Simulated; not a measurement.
B2AsN, ordered on the zincblende lattice (R3m) with 4 atoms a cell, relaxed with r2SCAN. It is trigonal, R3m (No. 160); conventional cell a = 3.020 Å, c = 14.854 Å, 9.78 Å³ an atom. N is surrounded by 4 B at 1.57–1.81 Å; As is surrounded by 4 B at 1.94–2.05 Å; B is surrounded by 3 N at 1.81 Å and 1 As at 2.05 Å; B is surrounded by 1 N at 1.57 Å and 3 As at 1.94 Å.

The axes x, y and z are those of this cell:
```
CELL_PARAMETERS angstrom
1.50996 0.87178 4.95124
-1.50996 0.87178 4.95124
0.00000 -1.74355 4.95124
ATOMIC_POSITIONS crystal
N 0.00403 0.00403 0.00403
As 0.49937 0.49937 0.49937
B 0.63716 0.63716 0.63716
B 0.10944 0.10944 0.10944
```

Unstrained: With HSE06 the valence top lies at Γ and the conduction bottom at F, 0.552 eV higher; the smallest vertical gap, at Γ, is 0.796 eV. Meshes: HSE06 6×6×6. Strains are changes of length per length, and xy shears are angles. After each strain the atoms were relaxed again with r2SCAN within the symmetry that the strain leaves, so tilts or polar shifts that break it weren't tested; points keep the names that they have in the unstrained zone. The calculation is spin-unpolarised, and the structure need not be a phase that has been made.

Question: Apply xy shear, engineering strain (angle) -4.63 %. How far does the gap move, against the unstrained cell?

Answer: HSE06: the gap goes from 0.552 to 0.128 eV (-0.424 eV); so small a gap is at the limit of these settings.

Spin-orbit coupling is left out.

Timing: 5 timed runs behind this (inputs of 4 atoms) needed 4.6 s to 1.8 min of wall time each (median 30 s), on 2 to 4 threads (processor not recorded). Among them: r2SCAN relaxation, 21 s on 2 threads; HSE06 single point (2 runs), 73 s to 1.8 min each on 2 to 4 threads. This isn't a like-for-like benchmark. The program was a development build.
